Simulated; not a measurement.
The cell is Sc3AlN4, ordered on the wurtzite lattice (P-6m2) with 8 atoms a cell (no longer in that coordination); cell and atoms were relaxed with r2SCAN. It is hexagonal, P-6m2 (No. 187); conventional cell a = 3.638 Å, c = 8.769 Å, 12.56 Å³ an atom. Around Al lie 5 N at 2.08–2.10 Å; around Sc lie 5 N at 2.10–2.30 Å; around Sc lie 5 N at 2.10–2.27 Å; around N lie 1 Al at 2.08 Å and 4 Sc at 2.10–2.30 Å; around N lie 5 Sc at 2.10–2.27 Å; around N lie 3 Al at 2.10 Å and 2 Sc at 2.11 Å.

```
Al Sc N
1.0
     3.63784    0.00000    0.00000
    -1.81892    3.15046    0.00000
     0.00000    0.00000    8.76867
Al Sc N
1 3 4
Cartesian
  0.0000 2.1003 -0.2740
  0.0000 2.1003 4.1103
  1.8189 1.0502 1.8408
  1.8189 1.0502 6.3798
  0.0000 2.1003 1.8101
  0.0000 2.1003 6.4105
  1.8189 1.0502 4.1103
  1.8189 1.0502 8.4946
```

4 runs of the program on this cell differ in the functional (and in the settings that go with it). Levels are in eV from each run's valence top; v1 is the last filled band, c1 the first empty one.

Run A, mean stress -1.0 GPa (compression positive):

| point | v2 | v1 | c1 | c2 |
| --- | --- | --- | --- | --- |
| Γ | -2.29 | 0.00 | 4.17 | 5.09 |
| M | -1.79 | -0.92 | 4.17 | 4.59 |
| K | -1.51 | -0.78 | 2.84 | 3.41 |
| A | -1.80 | -1.79 | 4.65 | 5.11 |
| L | -1.38 | -1.34 | 4.60 | 4.68 |
| H | -1.52 | -1.14 | 3.45 | 3.55 |

Run B, mean stress -1.0 GPa (compression positive):

| point | v2 | v1 | c1 | c2 |
| --- | --- | --- | --- | --- |
| Γ | -2.26 | 0.00 | 3.48 | 4.36 |
| M | -1.76 | -0.90 | 3.45 | 3.87 |
| K | -1.48 | -0.77 | 2.14 | 2.70 |
| A | -1.77 | -1.76 | 3.95 | 4.41 |
| L | -1.35 | -1.31 | 3.88 | 3.96 |
| H | -1.49 | -1.12 | 2.74 | 2.83 |

Run C, mean stress +2.2 GPa (compression positive):

| point | v2 | v1 | c1 | c2 |
| --- | --- | --- | --- | --- |
| Γ | -2.17 | 0.00 | 2.40 | 2.90 |
| M | -1.56 | -0.87 | 2.11 | 2.67 |
| K | -1.45 | -0.69 | 1.00 | 1.59 |
| A | -1.70 | -1.61 | 2.84 | 3.27 |
| L | -1.27 | -1.26 | 2.66 | 2.67 |
| H | -1.36 | -1.10 | 1.62 | 1.69 |

Run D, mean stress 0.0 GPa (compression positive):

| point | v2 | v1 | c1 | c2 |
| --- | --- | --- | --- | --- |
| Γ | -2.22 | 0.00 | 2.89 | 3.35 |
| M | -1.58 | -0.88 | 2.52 | 3.06 |
| K | -1.47 | -0.71 | 1.38 | 1.93 |
| A | -1.72 | -1.62 | 3.31 | 3.71 |
| L | -1.29 | -1.28 | 3.06 | 3.07 |
| H | -1.38 | -1.10 | 1.97 | 2.04 |

Task: Match the runs to PBE, r2SCAN, HSE06, PBE0.

Result: A is PBE0, B is HSE06, C is PBE, D is r2SCAN. In order of the gap: PBE 1.00, r2SCAN 1.38, HSE06 2.14, PBE0 2.84 eV. The stress vanishes for r2SCAN, which relaxed the cell.

No spin polarisation. The prototype was imposed, so other structures may be more stable.

The program warns that its thresholds are loose for a hybrid's stress.

The meshes of the hybrids are coarse, so their gaps aren't converged to the digits shown.

Wall time of the runs with 8 atoms in the input: PBE band structure, 5.6 s; r2SCAN single point, 7 s; r2SCAN relaxation, 35 s; PBE relaxation, 40 s; HSE06 single point, 58 s; PBE0 single point, 59 s. They ran on 4 threads of Intel Xeon Platinum 8488C (Sapphire Rapids). Launch command: `dft run input.yaml --threads 4 --pin off --max-ram 6451MiB --backend cpu --events-out ev --progress --plain --runs-dir out`. This isn't a like-for-like benchmark. The hosts were shared, so the times are rough. The program was a development build.
